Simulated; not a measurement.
AuCu3-type GdTl3

Level of theory: DFT, PBE+U (U_eff = 6 eV on Gd 4f), scalar-relativistic, collinear spin; plane waves to 420 eV with PAW datasets, 6×6×3 k-mesh, Gaussian smearing of 0.05 eV. The datasets are the program's generated set soft_2.

```
CELL_PARAMETERS angstrom
4.80525 0.00000 0.00000
0.00000 4.80525 0.00000
0.00000 0.00000 9.61050
ATOMIC_POSITIONS crystal
Gd 0.00000 0.00000 0.00000
Tl 0.00000 0.50000 0.25000
Tl 0.50000 0.50000 0.00000
Tl 0.50000 0.00000 0.25000
Gd 0.00000 0.00000 0.50000
Tl 0.00000 0.50000 0.75000
Tl 0.50000 0.50000 0.50000
Tl 0.50000 0.00000 0.75000
```

The compound is reported in the structure type of the start.

Magnetic state: antiferromagnetic, site spin moments Gd 7.22, -7.22 μB.

The run above is the reference. The same cell was run again with other input settings; several of them aren't fit for production, so the rows show the settings' effect and aren't properties of the material.

```tsv
keys changed	outcome	ΔE (meV/atom)	P (GPa)	gap on the mesh (eV)	cell moment (μB)	largest force component (eV/Å)	SCF iterations	rough core-seconds	new warnings
none (reference)	converged	0.0	0.0	metal	0.00	0.000	–	–	–
scf.occupations.width: 0.05 → null; scf.occupations.method: "gaussian" → "tetrahedron"; scf.lower_state_search: "off"; scf.mixing.preconditioner: "resta"	converged	1.9	-0.1	metal	0.00	0.000	18	60	band table not solved further; tetrahedron derivatives may miss energy slope
scf.algorithm: "density_mixing"; basis.ecutwfc: 420 → "600 eV"	converged	-1.4	0.0	metal	0.00	0.000	10	60	other magnetic order
scf.algorithm: "density_mixing"	converged	0.0	0.0	metal	0.00	0.000	10	40	other magnetic order
scf.lower_state_search: "standard"; scf.eigensolver.kind: "davidson"	converged	0.0	0.0	metal	0.00	0.000	20	110	–
```

ΔE is the energy with the smearing extrapolated to zero. It is left out where the change alters the Hamiltonian or the spin treatment. The varied runs start from atomic densities (corrected by the program's trained start where that serves), with the default search for lower states unless a row changes it, while the reference went on from a saved state, so a magnet may end in another state whatever the setting.

Task: What happens with these changes: hamiltonian.hubbard: {"sites": [{"species": "Gd", "l": "f", "u_eff": 6.0}]} → {"sites": [{"species": "Gd", "l": "f", "u_eff": 5.0}], "double_counting": "fll"}; scf.initial_density.chi_scale: 0.3; scf.n_extra_bands: 16?

Result: outcome converged, P (GPa) 0.0, gap on the mesh (eV) metal, cell moment (μB) 0.00, largest force component (eV/Å) 0.000, SCF iterations 10, rough core-seconds 40, new warnings other magnetic order.

Task: What happens with these changes: basis.ecutwfc: 420 → "400 eV"; hamiltonian.hubbard: {"sites": [{"species": "Gd", "l": "f", "u_eff": 6.0}]} → {"sites": [{"species": "Gd", "l": "f", "u_eff": 8.0}], "double_counting": "fll"}?

Result: outcome converged, P (GPa) 0.0, gap on the mesh (eV) metal, cell moment (μB) 0.00, largest force component (eV/Å) 0.000, SCF iterations 10, rough core-seconds 40, new warnings cutoff below recommended; other magnetic order.

1 further run (cut off, refused for memory, with changed atoms or starts, or in doubt) is left out.

Of the reference: No spin–orbit coupling, a notable omission for heavy elements. The run wasn't fully tested for a lower electronic state. Site moments are of spin, integrated over atomic spheres.

Hardware for the timed runs behind this: 2 threads of Arm Neoverse V2. The hosts were shared with other jobs. The program was a development build.
